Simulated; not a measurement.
# NbTe2: how well frozen cores do, part 2 of 2

The same cell of NbTe2 is computed with LAPW, all electrons, frozen-core PAW and all-electron PAW on datasets made for the crystal, to set the results side by side. The cell is first relaxed from a guess with PAW; it needn't be the stable phase of this composition.

DFT PBE; a cell built from a prototype (fluorite type), not taken from measurement. «Crystal datasets» are all-electron PAW datasets made for this crystal.

## (3) LAPW, all electrons

input.yaml reads:

```yaml
crystal:
  lattice:
    - [0.0, 3.4328801883, 3.4328801883]
    - [3.4328801883, 0.0, 3.4328801883]
    - [3.4328801883, 3.4328801883, 0.0]
  atoms:
    - { symbol: Nb, position: [0.0, 0.0, 0.0] }
    - { symbol: Te, position: [0.25, 0.25, 0.25] }
    - { symbol: Te, position: [0.75, 0.75, 0.75] }
kpoints:
  mp_grid: { grid: [9, 9, 9] }
  band_path:
    path:
      - [0.0, 0.0, 0.0]
      - [0.5, 0.0, 0.5]
      - [0.625, 0.25, 0.625]
      - [0.375, 0.375, 0.75]
      - [0.0, 0.0, 0.0]
      - [0.5, 0.5, 0.5]
      - [0.5, 0.25, 0.75]
      - [0.5, 0.0, 0.5]
    npoints: 14
scf:
  occupations: { method: fermi_dirac, width: 0.03 }
hamiltonian:
  xc: pbe
  pseudopotentials: { kind: all_electron, lapw: { basis_error: 0.001 } }
output:
  forces: true
  stress: true
  eigenvalues: true
  fatbands: true
  populations: true
  dos: { projected: true, de: 0.2, e_range: [-14, 8] }
```

Command:

```sh
dft run input.yaml --threads 1 --pin off --max-ram 3072MiB --backend cpu --events-out ev --progress --plain --runs-dir out
```

The log of the run:

```text
Nb: projections on atomic orbitals take those of the free atom 1s2 2s2 2p6 3s2 3p6 3d10 4s2 4p6 4d4 5s1, of charge +0.00 (hamiltonian.pseudopotentials.projection_atoms)
Te: projections on atomic orbitals take those of the free atom 1s2 2s2 2p6 3s2 3p6 3d10 4s2 4p6 4d10 5s2 5p4, of charge +0.00 (hamiltonian.pseudopotentials.projection_atoms)
LAPW: plane waves up to 7.367 Å⁻¹, error target 1.0e-3 eV per atom; small_component_spin mean_spin; Nb in spheres of 1.474 Å, 23 of its electrons in bands, Dirac shells []; Te in spheres of 1.499 Å, 24 of its electrons in bands, Dirac shells []
Engine: dft
Pseudopotentials: kind: all_electron
Pseudopotential: Nb, LAPW, valence charge 23, Koelling and Harmon's equation, gaussian nucleus
Pseudopotential: Te, LAPW, valence charge 24, Koelling and Harmon's equation, gaussian nucleus
Functional definition: PBE
  parameter kappa = 0.804
  parameter beta = 0.06672455060314922
  exchange = pbe_x(kappa = kappa, mu = beta*pi^2/3)
  correlation = pbe_c(beta = beta)
Crystal: 3 atoms, lattice volume = 80.911 Å³
Basis set: ecut = 206.78329494777682 eV, 537 PW (Γ), exchange–correlation at level 2
Bands: 43, of which v1, the nominal top of the filled ones, is band 36 counted from 1 (35 counted from 0)
Symmetry: 48 space group operations
Space group: Fm-3m (ITA 225), of the structure as read, at distance tolerance 4.3e-5 Å
k-points: 35 of 729
Non-local potential: Nb, projectors of the file, none
Non-local potential: Te, projectors of the file, none
Initial density: superposition of atomic densities (chi_scale 0.1, normalization cell, long waves kept (reshape's long-wave potential 0.00 eV rms))
Initial wavefunctions: plane waves of lowest kinetic energy (no species holds an atomic orbital)
Functional: x = pbe(κ = 0.804, μ = 0.2195149727645171), c = pbe(β = 0.06672455060314922)
iter 1 solved again at ethr=2.69e-3 eV; its pass at ethr=1.00e-1 eV (dr2=1.91e0 eV) is discarded
SCF iter   1: F=—  HF=-473715.045660 eV  |F-HF|=—  |Δ(HF+E_count)|=         —  Δρ=3.57e-2  dr2=1.91e0  ethr=2.69e-3  ⟨swp⟩=2.1  Hψ=9776  notcnv=0
preconditioner: auto → LDOS  [metal: Δε(μ)=0.025 eV  Ē_g=8.540 eV  σ=0.030 eV  W_gap=0.20  n_scr=26 (ndim 8)  ℏωp=17.0 eV  f_vac=0.062  D(μ)=7.91/eV (n_scr^D=112)  β→1.0]
SCF iter   2: F=—  HF=-473714.116427 eV  |F-HF|=—  |Δ(HF+E_count)|=   9.29e-1  Δρ=2.20e-2  dr2=5.61e-1  ethr=2.69e-3  ⟨swp⟩=2.1  Hψ=4729  notcnv=0
SCF iter   3: F=—  HF=-473714.374500 eV  |F-HF|=—  |Δ(HF+E_count)|=   2.58e-1  Δρ=8.49e-3  dr2=1.12e-1  ethr=7.90e-4  ⟨swp⟩=2.7  Hψ=4604  notcnv=0
iter 4 solved again at ethr=4.52e-6 eV; its pass at ethr=1.57e-4 eV (dr2=3.21e-3 eV) is discarded
SCF iter   4: F=—  HF=-473714.345441 eV  |F-HF|=—  |Δ(HF+E_count)|=         —  Δρ=1.57e-3  dr2=3.21e-3  ethr=4.52e-6  ⟨swp⟩=2.0  Hψ=7822  notcnv=0
the basis was enlarged: its passes take 200.6 KiB over the memory plan, 1 of 1 planned eigensolver slots
SCF iter   5: F=—  HF=-473714.342140 eV  |F-HF|=—  |Δ(HF+E_count)|=   3.30e-3  Δρ=6.65e-4  dr2=6.45e-4  ethr=4.52e-6  ⟨swp⟩=3.0  Hψ=4789  notcnv=0
SCF iter   6: F=—  HF=-473714.342131 eV  |F-HF|=—  |Δ(HF+E_count)|=   9.87e-6  Δρ=4.36e-4  dr2=4.16e-4  ethr=9.09e-7  ⟨swp⟩=2.8  Hψ=4534  notcnv=0
SCF iter   7: F=—  HF=-473714.342041 eV  |F-HF|=—  |Δ(HF+E_count)|=   8.91e-5  Δρ=1.48e-4  dr2=4.60e-5  ethr=5.85e-7  ⟨swp⟩=2.0  Hψ=4490  notcnv=0
SCF iter   8: F=—  HF=-473714.342047 eV  |F-HF|=—  |Δ(HF+E_count)|=   5.86e-6  Δρ=2.75e-5  dr2=1.12e-6  ethr=6.48e-8  ⟨swp⟩=2.5  Hψ=4522  notcnv=0
SCF iter   9: F=-473714.342049 eV  HF=-473714.342048 eV  |F-HF|=6.87e-8  |Δ(HF+E_count)|=   1.20e-6  Δρ=7.53e-6  dr2=7.13e-8  ethr=1.58e-9  ⟨swp⟩=3.0  Hψ=4780  notcnv=0
SCF 1 converged in 9 iterations: F = -473714.342049 eV  dr2 = 7.13e-8
NSCF: frozen V_eff on 99 k-points
SCF converged after 9 iterations
Free energy (F): -473714.342049 eV
Harris-Foulkes:  -473714.342048 eV  (|F-HF|=6.87e-8)
Internal energy: -473714.318469 eV  (E = F + TS)
E sigma→0 (E₀):  -473714.330259 eV
Entropy (-TS):   -0.023580 eV (-7.860 meV/atom)
Fermi energy:    14.038905 eV
--- Per-component energies (eV) ---
  E_band       = -4012.412177
  E_kinetic    = 498049.529729
  E_xc         = -12822.695252
  E_electrostatic = -958941.152945  (all electrons and nuclei)
  E_smearing   = -0.023580  (= −TS)
  E_closure    = 0.000000  (closes the sum)
  E_atoms      = -473698.019698  (free atoms, spherical and without spin; not in F)
  Σ components = -473714.342049   (vs F -473714.342049, Δ=0.00e0)
  Basis errors (estimates in eV, not in F): energy 3.5e-4 per atom: plane waves 3.0e-4 (1.7e-4 summed), levels above the bands 1.7e-68, relativity 4.7e-8, radial functions 4.3e-5, core shells 1.5e-6; eigenvalues (radial functions only) 1.3e-6; not estimated: angular momenta, meshes, grids; target (lapw.basis_error) 1.0e-3; muffin-tin radii Nb 1.474 Å, Te 1.499 Å
--- Forces (eV/Å), atoms counted from 1 ---
  atom   1  Nb    -0.00000000    -0.00000000     0.00000000
  atom   2  Te     0.00000000    -0.00000000    -0.00000000
  atom   3  Te     0.00000000    -0.00000000    -0.00000000
  max |Σ_I F_I| component: 2.89e-18 eV/Å
--- Stress (GPa, compression-positive) ---
        0.022306       0.000000       0.000000
        0.000000       0.022306      -0.000000
        0.000000      -0.000000       0.022306
  P = ⅓ Tr σ = 0.0223 GPa (0.223 kbar)
--- Band table (eV; the first three rows and the last of 35) ---
  k-point 0: bands = ["-179.3001", "-179.3001", "-179.2991", "-179.2991", "-179.2991", "-145.6084", "-145.6084", "-95.6489", "-95.6489", "-95.6489", "-95.6487", "-95.6487", "-95.6487", "-41.2819", "-23.0026", "-23.0026", "-22.9961", "-22.9961", "-22.9961", "-22.9790", "-22.9790", "-22.9790", "-22.9604", "-22.9604", "-17.3464", "-17.3464", "-17.3464", "0.8572", "4.6692", "9.3691", "9.3691", "9.3691", "13.6068", "13.6068", "13.9449", "13.9449", "13.9449", "17.4007", "17.4007", "17.4007", "17.4488", "17.4488", "17.4488"]
  k-point 1: bands = ["-179.3001", "-179.3001", "-179.2991", "-179.2991", "-179.2991", "-145.6084", "-145.6084", "-95.6489", "-95.6489", "-95.6489", "-95.6487", "-95.6487", "-95.6487", "-41.2818", "-23.0014", "-23.0014", "-22.9955", "-22.9955", "-22.9951", "-22.9795", "-22.9794", "-22.9794", "-22.9616", "-22.9616", "-17.3484", "-17.3468", "-17.3468", "0.9531", "4.4632", "9.4405", "9.4405", "9.6626", "13.0494", "13.0494", "13.4502", "14.3670", "14.3670", "16.3247", "16.9573", "16.9573", "18.1045", "18.1045", "18.4120"]
  k-point 2: bands = ["-179.3001", "-179.3001", "-179.2991", "-179.2991", "-179.2991", "-145.6084", "-145.6084", "-95.6488", "-95.6488", "-95.6488", "-95.6487", "-95.6487", "-95.6487", "-41.2818", "-22.9978", "-22.9978", "-22.9939", "-22.9939", "-22.9926", "-22.9809", "-22.9807", "-22.9807", "-22.9653", "-22.9653", "-17.3535", "-17.3476", "-17.3476", "1.2294", "3.9760", "9.6402", "9.6402", "10.3398", "12.4148", "12.4148", "12.4612", "14.4721", "14.4721", "15.5908", "16.9003", "16.9003", "18.8891", "18.9316", "18.9316"]
  k-point 34: bands = ["-179.3001", "-179.3001", "-179.2991", "-179.2991", "-179.2991", "-145.6084", "-145.6084", "-95.6489", "-95.6489", "-95.6488", "-95.6488", "-95.6487", "-95.6487", "-41.2816", "-22.9945", "-22.9913", "-22.9912", "-22.9891", "-22.9866", "-22.9865", "-22.9829", "-22.9813", "-22.9720", "-22.9686", "-17.3594", "-17.3572", "-17.3526", "2.5697", "2.7960", "8.4293", "8.8092", "10.8319", "11.3253", "12.5617", "14.0366", "14.4026", "14.8295", "15.8465", "16.0369", "17.8430", "18.6184", "19.4028", "21.1989"]
--- Löwdin populations: 3 sites ---
  site symbol       q [e]
     0     Nb     40.9392
     1     Te     51.9385
     2     Te     51.9385
  spilling = 0.001267 (of n_electrons = 145.000000)
```

It took 54 s on 1 thread of Intel Xeon Platinum 8488C (Sapphire Rapids), shared host.

Read from it: pressure 0.02 GPa; no gap.

At the corners of the path (eV, zero at the Fermi level):

```
point  band 32  band 33  band 34  band 35  band 36  band 37  band 38
    Γ    -4.67    -0.43    -0.43    -0.09    -0.09    -0.09     3.36
    X    -4.42    -1.58    -1.58    -0.62     0.17     1.40     1.73
    U    -4.13    -2.18    -1.53    -0.06     0.27     0.78     1.51
    K    -4.13    -2.18    -1.53    -0.06     0.27     0.78     1.51
    Γ    -4.67    -0.43    -0.43    -0.09    -0.09    -0.09     3.36
    L    -3.23    -2.48    -2.48    -2.40    -0.14    -0.14     1.35
    W    -2.94    -2.94    -1.50    -0.03     0.42     1.30     1.69
    X    -4.42    -1.58    -1.58    -0.62     0.17     1.40     1.73
```

## (4) Frozen-core PAW

input.yaml: that of step 3 with these lines changed.

```diff
@@ -26,3 +26,3 @@
   xc: pbe
-  pseudopotentials: { kind: all_electron, lapw: { basis_error: 0.001 } }
+  pseudopotentials: { kind: paw }
 output:
@@ -31,4 +31,9 @@
   eigenvalues: true
-  fatbands: true
+  efg: { contact_densities: true }
   populations: true
+  bader: true
   dos: { projected: true, de: 0.2, e_range: [-14, 8] }
+  write_density: true
+  write_potential: true
+  elf: true
+  volumetric_format: npy
```

Command:

```sh
dft run input.yaml --threads 1 --pin off --max-ram 3072MiB --backend cpu --events-out ev --progress --plain --runs-dir out
```

The log of the run (excerpt; [...] marks lines left out):

```text
Nb, Te: output.efg is read without spin–orbit coupling, which moves field gradients at and beside such atoms by some per cent and up to a factor of two; PAW files take it under magnetization.noncollinear and magnetization.spin_orbit
[...]
[... 4 set-up lines as earlier in the session ...]
[...]
Crystal: 3 atoms, lattice volume = 80.911 Å³
Basis set: ecut = 420 eV, 1591 PW (Γ), exchange–correlation on 72×72×72 points (8 copies of the dense FFT grid, shifted against one another)
Bands: 27, of which v1, the nominal top of the filled ones, is band 23 counted from 1 (22 counted from 0)
[... 2 set-up lines as earlier in the session ...]
k-points: 35 of 729
[...]
  atom   1  Nb V_zz =    -0.000000   η = 0.0000   by run symmetry: forbidden
            electrostatic potential = -6137.671281 V   contact ρ = 540896.541598 e/Å³
  atom   2  Te V_zz =    +0.000000   η = 0.0000   by run symmetry: forbidden
            electrostatic potential = -8650.682885 V   contact ρ = 1468744.846342 e/Å³
  atom   3  Te V_zz =    +0.000000   η = 0.0000   by run symmetry: forbidden
            electrostatic potential = -8650.682885 V   contact ρ = 1468744.846342 e/Å³
--- Band table (eV; the first three rows and the last of 35) ---
[... band rows left out ...]
[...]
--- Löwdin populations: 3 sites ---
  site symbol       q [e]
     0     Nb     12.9783
     1     Te     15.9150
     2     Te     15.9150
  spilling = 0.004261 (of n_electrons = 45.000000)
--- Bader charges: 3 sites ---
  site symbol  charge [e]  shift [e]
     0     Nb      1.0480     0.0000
     1     Te     -0.5240     0.0000
     2     Te     -0.5240     0.0000
  estimated error of the sums over rays = 4.7e-4 e
```

It took 24 s on 1 thread of Intel Xeon Platinum 8488C (Sapphire Rapids), shared host.

In short: pressure 0.02 GPa; no gap.

| atom | Bader charge (e) | basin volume (Å³) |
| --- | --- | --- |
| Nb1 | +1.05 | 17.83 |
| Te2 | -0.52 | 31.54 |

The fields are shown in the conventional cell of this run's space group, carried over from its grid by interpolation.

Density in a lattice plane of the grid's cell (edges 6.87 and 6.87 Å, at 0.250 of the third edge), which holds Te.

Values in e/Å³, 12 rows by 12 columns:
```
 0.09  0.15  0.29  0.40  0.29  0.14  0.09  0.15  0.29  0.40  0.29  0.15
 0.14  0.29  1.14  4.53  1.15  0.29  0.13  0.29  1.14  4.55  1.14  0.29
 0.16  0.40  4.55 16.66  4.53  0.40  0.16  0.40  4.53 16.66  4.55  0.40
 0.14  0.29  1.14  4.55  1.14  0.29  0.13  0.29  1.15  4.53  1.14  0.29
 0.09  0.15  0.29  0.40  0.29  0.15  0.09  0.14  0.29  0.40  0.29  0.15
 0.07  0.09  0.14  0.16  0.14  0.09  0.07  0.09  0.13  0.16  0.13  0.09
 0.09  0.15  0.29  0.40  0.29  0.15  0.09  0.15  0.29  0.40  0.29  0.14
 0.13  0.29  1.14  4.55  1.14  0.29  0.14  0.29  1.14  4.53  1.15  0.29
 0.16  0.40  4.53 16.66  4.55  0.40  0.16  0.40  4.55 16.66  4.53  0.40
 0.13  0.29  1.15  4.53  1.14  0.29  0.14  0.29  1.14  4.55  1.14  0.29
 0.09  0.14  0.29  0.40  0.29  0.15  0.09  0.15  0.29  0.40  0.29  0.15
 0.07  0.09  0.13  0.16  0.13  0.09  0.07  0.09  0.14  0.16  0.14  0.09
```
Columns run along the first of these edges and rows up along the second, over one cell in 12 and 12 even steps from the bottom left corner. Atoms in the plane (fractional): Te at (0.25, 0.25), Te at (0.75, 0.75), Te at (0.25, 0.75), Te at (0.75, 0.25).

ELF in the same plane.

Values, 12 rows by 12 columns:
```
0.17 0.41 0.58 0.52 0.58 0.41 0.17 0.41 0.58 0.52 0.58 0.41
0.21 0.58 0.45 0.19 0.47 0.58 0.22 0.58 0.45 0.19 0.44 0.58
0.22 0.52 0.19 0.24 0.19 0.52 0.22 0.52 0.19 0.24 0.19 0.52
0.21 0.58 0.44 0.19 0.45 0.58 0.22 0.58 0.47 0.19 0.45 0.58
0.17 0.41 0.58 0.52 0.58 0.41 0.17 0.41 0.58 0.52 0.58 0.41
0.12 0.17 0.21 0.22 0.21 0.17 0.12 0.17 0.22 0.22 0.22 0.17
0.17 0.41 0.58 0.52 0.58 0.41 0.17 0.41 0.58 0.52 0.58 0.41
0.22 0.58 0.45 0.19 0.44 0.58 0.21 0.58 0.45 0.19 0.47 0.58
0.22 0.52 0.19 0.24 0.19 0.52 0.22 0.52 0.19 0.24 0.19 0.52
0.22 0.58 0.47 0.19 0.45 0.58 0.21 0.58 0.44 0.19 0.45 0.58
0.17 0.41 0.58 0.52 0.58 0.41 0.17 0.41 0.58 0.52 0.58 0.41
0.12 0.17 0.22 0.22 0.22 0.17 0.12 0.17 0.21 0.22 0.21 0.17
```
Columns run along the first of these edges and rows up along the second, over one cell in 12 and 12 even steps from the bottom left corner. Atoms in the plane (fractional): Te at (0.25, 0.25), Te at (0.75, 0.75), Te at (0.25, 0.75), Te at (0.75, 0.25).

Both are smooth fields of the valence electrons: close to the nuclei they are not physical.

Outside the cores ELF peaks at 0.71 on the Te–Nb line, 1.3 Å from Te.

## (5) All-electron PAW on datasets made for the crystal

input.yaml: that of step 4 with these lines changed.

```diff
@@ -21,3 +21,3 @@
       - [0.5, 0.0, 0.5]
-    npoints: 14
+    npoints: 8
 scf:
@@ -26,3 +26,3 @@
   xc: pbe
-  pseudopotentials: { kind: paw }
+  pseudopotentials: { kind: all_electron, datasets: crystal }
 output:
@@ -32,8 +32 @@
   efg: { contact_densities: true }
-  populations: true
-  bader: true
-  dos: { projected: true, de: 0.2, e_range: [-14, 8] }
-  write_density: true
-  write_potential: true
-  elf: true
-  volumetric_format: npy
```

Command:

```sh
dft run input.yaml --threads 1 --pin off --max-ram 3072MiB --backend cpu --events-out ev --progress --plain --runs-dir out
```

The log of the run (excerpt; [...] marks lines left out):

```text
[...]
band count auto-derived: 29 (N_el = 45.0; filled up to band 23; 27 by the electrons, moments and atoms)
Nb, Te: output.efg is read without spin–orbit coupling, which moves field gradients at and beside such atoms by some per cent and up to a factor of two; PAW files take it under magnetization.noncollinear and magnetization.spin_orbit
[...]
[... 1 set-up line as earlier in the session ...]
Pseudopotential: Nb, paw, valence charge 13, recommended cutoff 240 eV (normal), Koelling and Harmon's equation, gaussian nucleus
Pseudopotential: Te, paw, valence charge 16, recommended cutoff 240 eV (normal), Koelling and Harmon's equation, gaussian nucleus
[... 1 set-up line as earlier in the session ...]
[...]
Crystal: 3 atoms, lattice volume = 80.911 Å³
Basis set: ecut = 240 eV, 701 PW (Γ), exchange–correlation on 50×50×50 points (8 copies of the dense FFT grid, shifted against one another)
[...]
  atom   2  Te    -0.00000000     0.00000000    -0.00000000
  atom   3  Te     0.00000000     0.00000000    -0.00000000
[...]
--- Stress (GPa, compression-positive) ---
        0.020443      -0.000000       0.000000
        0.000000       0.020443       0.000000
        0.000000       0.000000       0.020443
  P = ⅓ Tr σ = 0.0204 GPa (0.204 kbar)
--- PAW observables at the nuclei: V_zz in 10²¹ V/m², potentials from the cell's mean, atoms counted from 1 ---
  atom   1  Nb V_zz =    -0.000000   η = 0.0000   by run symmetry: forbidden
            electrostatic potential = -6137.765662 V   contact ρ = 540956.707135 e/Å³
  atom   2  Te V_zz =    -0.000000   η = 0.0000   by run symmetry: forbidden
            electrostatic potential = -8650.650417 V   contact ρ = 1468586.022752 e/Å³
  atom   3  Te V_zz =    -0.000000   η = 0.0000   by run symmetry: forbidden
            electrostatic potential = -8650.650417 V   contact ρ = 1468586.022752 e/Å³
--- Band table (eV; the first three rows and the last of 35) ---
[... band rows left out ...]
[...]
```

Wall time 29 s (1 thread of Intel Xeon Platinum 8488C (Sapphire Rapids), shared host).

Result: pressure 0.02 GPa; no gap.

| atom | contact density (e/Å³) |
| --- | --- |
| Nb1 | 540956.7 |
| Te2 | 1468586 |

## (6) The methods compared

```
          method  pressure (GPa)  SCF cycles, all passes
            LAPW            0.02                       9
             PAW            0.02                       7
crystal datasets            0.02                       9
```

## (7) Summary of results

This closing draws on all 2 parts.

| quantity | value |
| --- | --- |
| pressure | LAPW 0.02, PAW 0.02, crystal datasets 0.02 GPa |
| gap (LAPW) | none |
| Bader charges (PAW) | Nb1 +1.05, Te2 -0.52 e |
| highest ELF (PAW) | 0.71, 1.32 Å from Te |

In words: The pressure is within half a GPa of zero, so the volume is close to equilibrium at this level. With 71 electrons in the bands of a cell, and no spin, a band must be partly filled: it is a metal at this level. Within 0.3 eV of the Fermi level the largest projected share is Nb 4d (83 %). The projection holds only the free atom's occupied shells (Nb 5s, Nb 4d, Te 5s, Te 5p in this range). PAW lies less than 0.01 GPa from LAPW in pressure. LAPW took about 2.2 times as long as PAW (54 s against 24 s, on a shared host and with the outputs that each input asks for). Spin-orbit coupling is left out, though the cell holds Te; in elements this heavy it can shift bands and gaps by tenths of an eV.
